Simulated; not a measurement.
## Kick test of a cell of Ga₄SbAs₃

It was reached by relaxing an invented guess, and it needn't be the stable form of this composition.

The calculation used an electronic-structure code, DFT PBE, scalar-relativistic, plane waves, PAW. Plane waves to 420 eV, a k mesh through Γ of 10×10×4 on the computed 8-atom cell and Gaussian smearing (0.10 eV); no spin polarisation.

The cell below (8 atoms, space group P-4m2 (No. 115)) is relaxed within its symmetry.

```
CELL_PARAMETERS angstrom
4.14844 0.00000 0.00000
0.00000 4.14844 0.00000
0.00000 0.00000 11.72929
ATOMIC_POSITIONS crystal
Ga 0.50000 0.00000 0.63853
Ga 0.00000 0.50000 0.87964
Ga 0.50000 0.00000 0.12036
Ga 0.00000 0.50000 0.36147
Sb 0.00000 0.00000 0.50000
As 0.00000 0.00000 0.00000
As 0.50000 0.50000 0.24096
As 0.50000 0.50000 0.75904
```

For the test it was strained at random (σ = 1.5 % a component), the atoms were moved at random (σ = 0.10 Å), and all was relaxed again on a coarse 6×6×2 mesh (in the run’s order of axes) with 0.20 eV smearing, with no symmetry imposed.

These runs have no spin–orbit coupling, which can matter for Sb.

Task: What happens?

Result: It returns, within 1 meV/atom of the unmoved cell on that mesh and with the same symmetry when read at 0.1 Å. No instability shows in this cell; modes of other wave vectors, which need another repeat, aren't tested.

Wall-clock times with 8 atoms in the input, where recorded: PBE single point, 11 s; PBE cell relaxation (2 runs), 2.7 to 3.5 min each. They ran on one thread of Intel Xeon 6975P-C (Granite Rapids). This isn't a like-for-like benchmark. The hosts were shared, so the times are rough. The program was a development build.
